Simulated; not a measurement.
Start of a relaxation of AlGaN2:

```yaml
crystal:
  lattice:
    - [5.58313, 0.00000, 0.00000]
    - [0.00000, 6.44207, 0.00000]
    - [0.00000, 0.00000, 5.20478]
  atoms:
    - { symbol: Al, position: [0.08300, 0.12500, 0.00000] }
    - { symbol: Al, position: [0.58300, 0.37500, 0.00000] }
    - { symbol: Al, position: [0.41700, 0.62500, 0.50000] }
    - { symbol: Al, position: [0.91700, 0.87500, 0.50000] }
    - { symbol: Ga, position: [0.08300, 0.62500, 0.00000] }
    - { symbol: Ga, position: [0.91700, 0.37500, 0.50000] }
    - { symbol: Ga, position: [0.41700, 0.12500, 0.50000] }
    - { symbol: Ga, position: [0.58300, 0.87500, 0.00000] }
    - { symbol: N, position: [0.41000, 0.13000, 0.88500] }
    - { symbol: N, position: [0.92500, 0.88000, 0.87500] }
    - { symbol: N, position: [0.91000, 0.37000, 0.88500] }
    - { symbol: N, position: [0.42500, 0.62000, 0.87500] }
    - { symbol: N, position: [0.09000, 0.63000, 0.38500] }
    - { symbol: N, position: [0.57500, 0.38000, 0.37500] }
    - { symbol: N, position: [0.59000, 0.87000, 0.38500] }
    - { symbol: N, position: [0.07500, 0.12000, 0.37500] }
```

All numbers below come from DFT PBE, scalar-relativistic, plane waves, PAW. Cutoff 420 eV, Gaussian smearing, Γ-centred meshes. Cell and atoms relax first on a coarse mesh, the cell is then made exact in the group found at 0.06 to 0.08 Å, and last on a converged mesh; the steps can't lower the symmetry of their start. No spin polarisation.

A guess keeps its type if space group and coordination stay and the shape of the cell changes little (axis ratios within about 15 %, angles within 6°); the volume may change.

Question: Does it keep its structure type, or change into something else?

Answer: It keeps its type. The symmetry stays Pna2_1 (No. 33). The volume per atom shrinks by 4.3 %, from 11.7 to 11.2 Å³. The shortest distance goes from 1.92 Å (Al–N) to 1.90 Å (Al–N). Counting neighbours within 15 % of an atom's shortest distance, the start has Al 4, Ga 4, N 4 and the end Al 4, Ga 4, N 4.

Energies over the elements count from the elements' standard structures at the same level (N₂ as a molecule), with no fitted energy shifts.

Question: At what energy does it end?

Answer: −0.903 eV/atom. It lies below the elements, which doesn't yet make it stable against other compounds or structures.

The last run used a 4×4×6 mesh (in the run's order of axes) for its 16-atom cell and Gaussian smearing of 0.02 eV. A later test with randomly moved atoms came back to the same energy, though modes that don't fit the test's cell weren't probed.

Cost: of two of the runs behind this (PBE cell relaxation; inputs of 16 atoms), the shorter took 59 s of wall time and the longer 5.3 min, on one thread of Intel Xeon at 2.5 GHz (Skylake/Cascade Lake). Launch command: `dft run input.yaml --threads 1 --pin off --max-ram 2560MiB --backend cpu --events-out ev --progress --plain --runs-dir out`. The hosts were shared with other jobs. The program was a development build.
